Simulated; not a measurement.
**The black phosphorene monolayer between two gates**

Wanted: Fermi level and gate voltage of the black phosphorene monolayer as it is charged.

Calculated with an electronic-structure code; plane-wave DFT, PBE-D3(BJ), built-in PAW, in the first sound run; inputs show where later runs differ.

## (1) Set-up

The cell holds 4 atoms: 4 P. Its edges and angles: a = 4.620 Å, b = 3.300 Å, c = 20.240 Å, α = 90.0°, β = 90.0°, γ = 90.0°. Vacuum lies along c.

## (2) Relaxing the slab

The starting cell is a guess, so the in-plane lattice and the atoms are relaxed first, with the slab cut off from its images along the normal. The program lengthens the vector along the normal by itself, so c and the volume that it reports differ from the typed ones.

File input.yaml:

```yaml
crystal:
  lattice:
    - [4.62, 0.0, 0.0]
    - [0.0, 3.3, 0.0]
    - [0.0, 0.0, 20.24]
  atoms:
    - { symbol: P, position: [0.09, 0.0, 0.4446640316] }
    - { symbol: P, position: [0.41, 0.5, 0.4496047431] }
    - { symbol: P, position: [0.91, 0.0, 0.5553359684] }
    - { symbol: P, position: [0.59, 0.5, 0.5503952569] }
  periodic: [true, true, false]
kpoints:
  mp_grid: { grid: [8, 10, 1] }
hamiltonian:
  xc: pbe
  dispersion: d3bj
scf:
  occupations: { method: fermi_dirac, width: 0.05 }
  convergence: { dr2_threshold: 1.0e-09 }
relax:
  f_tol: 0.004
  max_steps: 90
  cell: {}
output:
  write_potential: true
  write_density: true
  volumetric_format: npy
```

On the command line:

```
> dft run input.yaml --threads 2 --pin off --max-ram 3072MiB --backend cpu --events-out ev --progress --plain --runs-dir out
```

Numbers of over 12 decimals in the logs are rounded to 6 here.

Output:

```text
Warning: crystal.periodic: the lattice vector that does not repeat stood 0.000° off the slab's normal, 20.240 Å along it as the deck builds it. The run solves the slab on a vector along the normal, 28.280 Å long, with every atom where it was (on the deck's vector they left 18.00 Å outside them, and the widest stretch free of ions among them is 2.04 Å). A fractional position that the run reports is one of the run's ce [...]
Warning: relax.cell: scf.convergence.dr2_threshold = 1e-9 eV is looser than the 2.66991328086e-10 eV advised for a relaxation that steers and ends on the stress (1e-10 eV for each atom of the cell: 4, times the square of relax.cell.stress_2d_tol = 0.05 N/m over 12.2 Å (the atoms' height at the walk's start and 5 Å past either face), 4.085e-2 GPa, over a crystal's default 0.05). What an SCF threshold leaves in a stress goes as its square root, and in the free energy as the threshold itself, and one threshold admits the most on a small cell: [figures from the program's tests cut] Set scf.convergence.dr2_threshold to 2.66991328086e-10 eV or tighter. [rest of the remark cut]
crystal.periodic: the lattice vector that does not repeat stood 0.000° off the slab's normal, 20.240 Å along it as the deck builds it. The run solves the slab on a vector along the normal, 28.280 Å long, with every atom where it was (on the deck's vector they left 18.00 Å outside them, and the widest stretch free of ions among them is 2.04 Å). A fractional position that the run reports is one of the run's cell, which [...]
Engine: dft, aarch64-unknown-linux-gnu
Pseudopotentials: kind: paw
Pseudopotential: P, paw, valence charge 5, recommended cutoff 420 eV (normal), P.paw
Functional definition: PBE
  parameter kappa = 0.804
  parameter beta = 0.066725
  exchange = pbe_x(kappa = kappa, mu = beta*pi^2/3)
  correlation = pbe_c(beta = beta)
Crystal: 4 atoms, lattice volume = 431.157 Å³
Basis set: ecut = 420 eV, 8511 PW (Γ), exchange–correlation on 64×48×384 points (8 copies of the dense FFT grid, shifted against one another)
Bands: 14, of which v1, the nominal top of the filled ones, is band 10 counted from 1 (9 counted from 0)
Symmetry: 4 space group operations
Space group: P2/m (ITA 10), of the structure as read, at distance tolerance 7.6e-5 Å
k-points: 30 of 80
Non-local potential: P, projectors of the file, l = 0: 2, l = 1: 2, l = 2: 2
PAW form: soft (Blöchl's): semilocal exchange-correlation on the pseudo side does not see the compensation charge
PAW one-centre angular grid: P, 110 points (default); XC on 64 Gauss nodes
Initial density: superposition of atomic densities (neutral atoms: chi_scale 0, normalization atom), corrected by the library's trained network
Initial wavefunctions: pseudopotential atomic-orbital guess
Functional: x = pbe(κ = 0.804, μ = 0.219515), c = pbe(β = 0.066725)
SCF iter   1: F=—  HF=-3023.497276 eV  |F-HF|=—  |Δ(HF+E_count)|=         —  Δρ=1.14e-3  dr2=8.56e-3  ethr=1.77e-3  ⟨swp⟩=13.0  Hψ=4494  notcnv=0
preconditioner: auto → Resta (q_TF=auto, 1.635 Å⁻¹)  ε∞=1.8  [insulator: Δε(μ)=0.638 eV  Ē_g=8.706 eV  σ=0.050 eV  W_gap=1.00  n_scr=32 (ndim 8)  ℏωp=8.0 eV  f_vac=0.762  D(μ)=0.00/eV (n_scr^D=0)  ε∞_Penn≈1.8  vacuum switching on, ρ_ref=5.5e-3 e/Å³]
SCF iter   2: F=—  HF=-3023.495577 eV  |F-HF|=—  |Δ(HF+E_count)|=   1.70e-3  Δρ=4.93e-4  dr2=7.98e-4  ethr=4.28e-5  ⟨swp⟩=3.5  Hψ=1270  notcnv=0
SCF iter   3: F=—  HF=-3023.495667 eV  |F-HF|=—  |Δ(HF+E_count)|=   8.98e-5  Δρ=1.98e-4  dr2=1.33e-4  ethr=3.99e-6  ⟨swp⟩=2.8  Hψ=787  notcnv=0
SCF iter   4: F=—  HF=-3023.495735 eV  |F-HF|=—  |Δ(HF+E_count)|=   6.83e-5  Δρ=3.91e-5  dr2=6.45e-6  ethr=6.64e-7  ⟨swp⟩=2.8  Hψ=869  notcnv=0
SCF iter   5: F=—  HF=-3023.495735 eV  |F-HF|=—  |Δ(HF+E_count)|=   2.42e-7  Δρ=9.45e-6  dr2=3.87e-7  ethr=3.22e-8  ⟨swp⟩=2.6  Hψ=837  notcnv=0
SCF iter   6: F=—  HF=-3023.495789 eV  |F-HF|=—  |Δ(HF+E_count)|=   5.45e-5  Δρ=4.29e-6  dr2=1.92e-7  ethr=1.94e-9  ⟨swp⟩=3.0  Hψ=867  notcnv=0
SCF iter   7: F=—  HF=-3023.495789 eV  |F-HF|=—  |Δ(HF+E_count)|=   9.95e-9  Δρ=5.93e-7  dr2=1.10e-9  ethr=9.60e-10  ⟨swp⟩=2.6  Hψ=722  notcnv=0
SCF iter   8: F=-3023.495789 eV  HF=-3023.495789 eV  |F-HF|=3.61e-10  |Δ(HF+E_count)|=   3.77e-9  Δρ=1.36e-7  dr2=4.97e-11  ethr=5.00e-12  ⟨swp⟩=12.4  Hψ=3837  notcnv=0
SCF 1 converged in 8 iterations: F = -3023.495789 eV  dr2 = 4.97e-11
  greatest PAW one-centre occupation: 0.815 electrons in one spin orbital (limit 2), on the P atom at site 2 (counted from 0), in its partial waves of l = 0
relax step   1: F+E_penalty+E_count = -3023.49578941 eV  Δ(F+E_penalty+E_count) = +0.000e0 eV  max|allowed force component| = 1.090e0 eV/Å  Δτ_max = 0.0000 Å  P = -0.959 N/m  Ω = 431.157 Å³  fix = [c, alpha, beta]  reactions: c +0.000 N/m; beta +0.000 N/m/rad  (8 SCF iters, accepted)
Crystal: 4 atoms, lattice volume = 423.956 Å³
Basis set: ecut = 420 eV, 8375 PW (Γ), exchange–correlation on 64×48×384 points (8 copies of the dense FFT grid, shifted against one another)
Initial density: handed on by an earlier stage of this run
Initial wavefunctions: those handed on with the density
iter 1 solved again at ethr=3.79e-4 eV; its pass at ethr=3.10e-3 eV (dr2=7.59e-2 eV) is discarded
SCF iter   1: F=—  HF=-3023.558768 eV  |F-HF|=—  |Δ(HF+E_count)|=         —  Δρ=3.98e-3  dr2=7.69e-2  ethr=3.79e-4  ⟨swp⟩=2.1  Hψ=5084  notcnv=0
preconditioner: auto → Resta (q_TF=auto, 1.640 Å⁻¹)  ε∞=1.8  [insulator: Δε(μ)=0.741 eV  Ē_g=8.789 eV  σ=0.050 eV  W_gap=1.00  n_scr=32 (ndim 8)  ℏωp=8.1 eV  f_vac=0.759  D(μ)=0.00/eV (n_scr^D=0)  ε∞_Penn≈1.8  vacuum switching on, ρ_ref=5.6e-3 e/Å³]
SCF iter   2: F=—  HF=-3023.536114 eV  |F-HF|=—  |Δ(HF+E_count)|=   2.27e-2  Δρ=1.85e-3  dr2=1.16e-2  ethr=3.79e-4  ⟨swp⟩=2.8  Hψ=800  notcnv=0
SCF iter   3: F=—  HF=-3023.534459 eV  |F-HF|=—  |Δ(HF+E_count)|=   1.66e-3  Δρ=5.49e-4  dr2=1.85e-3  ethr=5.79e-5  ⟨swp⟩=2.9  Hψ=927  notcnv=0
SCF iter   4: F=—  HF=-3023.534164 eV  |F-HF|=—  |Δ(HF+E_count)|=   2.95e-4  Δρ=1.92e-4  dr2=1.06e-4  ethr=9.25e-6  ⟨swp⟩=2.8  Hψ=739  notcnv=0
SCF iter   5: F=—  HF=-3023.534190 eV  |F-HF|=—  |Δ(HF+E_count)|=   2.63e-5  Δρ=2.53e-5  dr2=2.56e-6  ethr=5.32e-7  ⟨swp⟩=2.7  Hψ=853  notcnv=0
SCF iter   6: F=—  HF=-3023.534195 eV  |F-HF|=—  |Δ(HF+E_count)|=   4.23e-6  Δρ=6.37e-6  dr2=4.46e-7  ethr=1.28e-8  ⟨swp⟩=3.3  Hψ=918  notcnv=0
SCF iter   7: F=—  HF=-3023.534248 eV  |F-HF|=—  |Δ(HF+E_count)|=   5.34e-5  Δρ=1.72e-6  dr2=1.66e-8  ethr=2.23e-9  ⟨swp⟩=2.6  Hψ=721  notcnv=0
[...]
SCF iter   7: F=—  HF=-3023.613534 eV  |F-HF|=—  |Δ(HF+E_count)|=   2.48e-8  Δρ=1.38e-6  dr2=6.38e-9  ethr=1.19e-9  ⟨swp⟩=2.9  Hψ=796  notcnv=0
SCF iter   8: F=-3023.613534 eV  HF=-3023.613534 eV  |F-HF|=1.51e-10  |Δ(HF+E_count)|=   7.30e-9  Δρ=2.25e-7  dr2=2.98e-10  ethr=5.00e-12  ⟨swp⟩=12.3  Hψ=3649  notcnv=0
SCF 3 converged in 8 iterations: F = -3023.613534 eV  dr2 = 2.98e-10
  greatest PAW one-centre occupation: 0.810 electrons in one spin orbital (limit 2), on the P atom at site 2 (counted from 0), in its partial waves of l = 0
relax step   3: F+E_penalty+E_count = -3023.61353391 eV  Δ(F+E_penalty+E_count) = -7.929e-2 eV  max|allowed force component| = 1.314e-1 eV/Å  Δτ_max = 0.0692 Å  P = -0.016 N/m  Ω = 421.205 Å³  energy of the carried Pulay correction = +2.353e-4 eV  fix = [c, alpha, beta]  reactions: c +0.000 N/m; beta +0.000 N/m/rad  (8 SCF iters, accepted)
[...]
relax step   4: F+E_penalty+E_count = -3023.62009197 eV  Δ(F+E_penalty+E_count) = -6.558e-3 eV  max|allowed force component| = 9.649e-2 eV/Å  Δτ_max = 0.0191 Å  P = +0.090 N/m  Ω = 415.992 Å³  energy of the carried Pulay correction = +3.607e-4 eV  fix = [c, alpha, beta]  reactions: c +0.000 N/m; beta +0.000 N/m/rad  (7 SCF iters, accepted)
[...]
relax step   5: F+E_penalty+E_count = -3023.60339459 eV  Δ(F+E_penalty+E_count) = +1.670e-2 eV  max|allowed force component| = 3.109e-1 eV/Å  Δτ_max = 0.0449 Å  P = -0.155 N/m  Ω = 415.709 Å³  energy of the carried Pulay correction = +3.676e-4 eV  fix = [c, alpha, beta]  (8 SCF iters, rejected (line search))
[...]
relax step   6: F+E_penalty+E_count = -3023.62255678 eV  Δ(F+E_penalty+E_count) = -2.465e-3 eV  max|allowed force component| = 3.394e-2 eV/Å  Δτ_max = 0.0141 Å  P = +0.014 N/m  Ω = 414.735 Å³  energy of the carried Pulay correction = +3.912e-4 eV  fix = [c, alpha, beta]  reactions: c +0.000 N/m; beta +0.000 N/m/rad  (8 SCF iters, accepted)
[...]
relax step   7: F+E_penalty+E_count = -3023.62282307 eV  Δ(F+E_penalty+E_count) = -2.663e-4 eV  max|allowed force component| = 1.021e-2 eV/Å  Δτ_max = 0.0037 Å  P = -0.006 N/m  Ω = 414.014 Å³  energy of the carried Pulay correction = +4.087e-4 eV  fix = [c, alpha, beta]  reactions: c +0.000 N/m; beta -0.000 N/m/rad  (6 SCF iters, accepted)
[...]
relax step   8: F+E_penalty+E_count = -3023.62283885 eV  Δ(F+E_penalty+E_count) = -1.577e-5 eV  max|allowed force component| = 1.032e-4 eV/Å  Δτ_max = 0.0007 Å  P = -0.002 N/m  Ω = 413.954 Å³  energy of the carried Pulay correction = +4.102e-4 eV  fix = [c, alpha, beta]  reactions: c -0.000 N/m; beta +0.000 N/m/rad  (4 SCF iters, accepted)
Basis set: ecut = 420 eV, 8143 PW (Γ), exchange–correlation on 60×48×384 points (8 copies of the dense FFT grid, shifted against one another)
Initial wavefunctions: pseudopotential atomic-orbital guess (no wavefunctions were taken with the density)
iter 1 solved again at ethr=8.53e-7 eV; its pass at ethr=3.10e-3 eV (dr2=1.71e-4 eV) is discarded
SCF iter   1: F=—  HF=-3023.622554 eV  |F-HF|=—  |Δ(HF+E_count)|=         —  Δρ=1.14e-5  dr2=5.50e-8  ethr=8.53e-7  ⟨swp⟩=5.0  Hψ=6309  notcnv=0
eigensolver tolerance schedule: the retry pair's looser diagonalisation over-reported the residual by 3100.14 of it (diagonalisation noise at 5.82 of the residual, at the tolerance the schedule requests for it); recorded, not acted on — ethr = c·dr2/N_el stays at c = 1.0e-1
preconditioner: auto → Resta (q_TF=auto, 1.647 Å⁻¹)  ε∞=1.9  [insulator: Δε(μ)=0.731 eV  Ē_g=8.853 eV  σ=0.050 eV  W_gap=1.00  n_scr=28 (ndim 8)  ℏωp=8.2 eV  f_vac=0.759  D(μ)=0.00/eV (n_scr^D=0)  ε∞_Penn≈1.9  vacuum switching on, ρ_ref=5.7e-3 e/Å³]
SCF iter   2: F=—  HF=-3023.622593 eV  |F-HF|=—  |Δ(HF+E_count)|=   3.83e-5  Δρ=5.91e-6  dr2=1.71e-8  ethr=2.75e-10  ⟨swp⟩=5.1  Hψ=1491  notcnv=0
SCF iter   3: F=—  HF=-3023.622593 eV  |F-HF|=—  |Δ(HF+E_count)|=   1.31e-7  Δρ=1.88e-6  dr2=3.22e-9  ethr=8.55e-11  ⟨swp⟩=2.4  Hψ=777  notcnv=0
SCF iter   4: F=-3023.622593 eV  HF=-3023.622593 eV  |F-HF|=2.50e-11  |Δ(HF+E_count)|=   1.44e-8  Δρ=1.90e-7  dr2=1.85e-10  ethr=5.00e-12  ⟨swp⟩=15.1  Hψ=4120  notcnv=0
SCF 9 converged in 4 iterations: F = -3023.622593 eV  dr2 = 1.85e-10
relax step   9: F+E_penalty+E_count = -3023.62259287 eV  Δ(F+E_penalty+E_count) = +2.460e-4 eV  max|allowed force component| = 4.948e-5 eV/Å  Δτ_max = 0.0000 Å  P = -0.006 N/m  Ω = 413.954 Å³  fix = [c, alpha, beta]  reactions: c +0.000 N/m; beta +0.000 N/m/rad  stress off target by 7.65e-3 N/m on what of the cell is left free  SCF on the basis re-selected at this cell (its energy is not comparable with the rows above)  (4 SCF iters)
basis re-selected at this cell: Δ(F+E_penalty+E_count) = +2.460e-4 eV, ΔP = -0.004 N/m vs the last step (what re-selecting the basis moved, of the pressure what is left beyond the Pulay correction that the steps carried, after the strain that the cell walked since its last selection, with what the two solves' SCF thresholds leave and, on support functions, any second-order correction that the steps lacked; it is no measure of the basis error at this ecutwfc). The dense FFT grid was sized anew with the basis: this SCF ran on 30×24×192 points, the steps before it on 32×24×192, so part of this shift can come from that change (see relax.cell in the input reference). [rest of the remark cut]
SCF converged after 4 iterations
Free energy (F): -3023.622593 eV
Harris-Foulkes:  -3023.622593 eV  (|F-HF|=2.50e-11)
Internal energy: -3023.622569 eV  (E = F + TS)
E sigma→0 (E₀):  -3023.622581 eV
Entropy (-TS):   -0.000024 eV (-0.006 meV/atom)
Fermi energy:    -4.540300 eV
--- Per-component energies (eV) ---
  E_band       = -222.653312
  E_kinetic    = 280.066765
  E_local      = -14307.455535  (includes V_loc(G=0)·N_el)
  E_nonlocal   = 135.742278
  E_hartree    = 6970.322568
  E_xc         = -244.869839
  E_vxc        = -241.515150  (∫ρ·V_xc dr)
  E_paw        = -2277.348286  (= ΣΔE_a)
  E_vpaw       = -30.137336  (= ΣTr[D̂ρ^β])
  E_aug_tail   = 0.000013  (compensation charges beyond the density's cutoff)
  E_ewald      = 6420.908277
  E_disp       = -0.988810  (pairwise vdW)
  E_smearing   = -0.000024  (= −TS)
  E_closure    = 0.000000  (closes the sum)
  Σ components = -3023.622593   (vs F -3023.622593, Δ=0.00e0)
--- Forces (eV/Å), atoms counted from 1 ---
  atom   1  P      0.00004948    -0.00000000    -0.00000719
  atom   2  P      0.00003133     0.00000000     0.00002658
  atom   3  P     -0.00004948     0.00000000     0.00000719
  atom   4  P     -0.00003133    -0.00000000    -0.00002658
  max |Σ_I F_I| component: 6.78e-21 eV/Å
--- 2D stress c σ (N/m, compression-positive) ---
       -0.007653      -0.000000      -0.000000
       -0.000000      -0.004591      -0.000000
       -0.000000      -0.000000      -0.000000
  P = ½ c Tr σ = -0.0061 N/m
--- Band table (eV; the first three rows and the last of 30) ---
  k-point 0: bands = [... 6 lower, -8.3938, -6.7941, -6.7003, -4.9215, -4.1902, -3.3693, -2.2197, -1.4786]
  k-point 1: bands = [... 6 lower, -9.0106, -7.3104, -6.7350, -4.9457, -4.0751, -2.4157, -2.1289, -1.3383]
  k-point 2: bands = [... 6 lower, -9.1988, -7.8870, -6.6221, -5.1731, -3.7350, -3.2429, -0.9927, -0.6989]
  k-point 29: bands = [... 6 lower, -9.7797, -9.7796, -6.2228, -6.2227, -2.5265, -2.5264, -0.6826, -0.6826]
  the weakly bound empty levels are not read free of the cell's end (no_gap_told)
--- Relaxed structure (8 steps of the walk, 7 accepted, 1 SCFs on fresh bases) ---
  F+E_penalty+E_count = -3023.62259287 eV   max|allowed force component| = 4.948e-5 eV/Å   (the final SCF, on the basis selected at the relaxed cell)
  cell:  # Å, volume = 413.9539 Å³
    - [4.441733, 0.0, 0]
    - [0.0, 3.295491, 0.0]
    - [0, 0.0, 28.280000001664]
  atoms:
    - { symbol: P, position: [0.082580, 0.0, 0.320316] }
    - { symbol: P, position: [0.417417, 0.500000, 0.320316] }
    - { symbol: P, position: [0.917420, 0.0, 0.395384] }
    - { symbol: P, position: [0.582583, 0.500000, 0.395384] }
```

Run time: 60 s. Hardware: 2 threads of Arm Neoverse V2, shared host; peak memory 0.61 GiB; 1.9 min of CPU time.

Relaxation path:

```csv
step,energy less that of the first step (eV),largest force component (eV/Å),volume (Å³)
1,0.0000,1.0899,431.16
2,-0.0385,0.4778,423.96
3,-0.1177,0.1314,421.20
4,-0.1243,0.0965,415.99
5,-0.1076,0.3109,415.71
6,-0.1268,0.0339,414.74
7,-0.1270,0.0102,414.01
8,-0.1271,0.0001,413.95
9*,-0.1268,0.0000,413.95
```

Relaxation steps marked * repeat the geometry before them on a plane-wave basis chosen anew for their cell, so energy and pressure can jump there. Relaxation step 5 was tried and not accepted.

The run keeps the 4 symmetry operations that it works with, so distortions that break them were not tested.

```csv
cell as run,before,after,change
a (Å),4.620,4.442,-3.9 %
b (Å),3.300,3.295,-0.1 %
```

The atoms that moved most (Å, along periodic axes as changes of fractional coordinates times the final cell, across vacuum about the mean position):

```csv
atom,dx,dy,dz,length
P3,0.033,0.000,-0.059,0.067
P1,-0.033,0.000,0.059,0.067
P4,-0.033,0.000,0.041,0.053
P2,0.033,0.000,-0.041,0.053
```

The lattice constant a goes from 4.620 to 4.442 Å.

(Part 1 of 3 ends here.)

[Logs are printed without paths, hosts, clocks, repeated set-up lines and the standing remarks that a program may print on its own settings, such as how far it seeks lower states.]

[Hosts, paths, dates, database ids (printed as entryN), source tags and the programs' standing remarks are cut or masked in the printed files.]

[Maps of the electrostatic potential energy from the program leave out the sawtooth potential of an applied field or a dipole correction, so their vacuum need not be flat; planar profiles and work functions include it.]
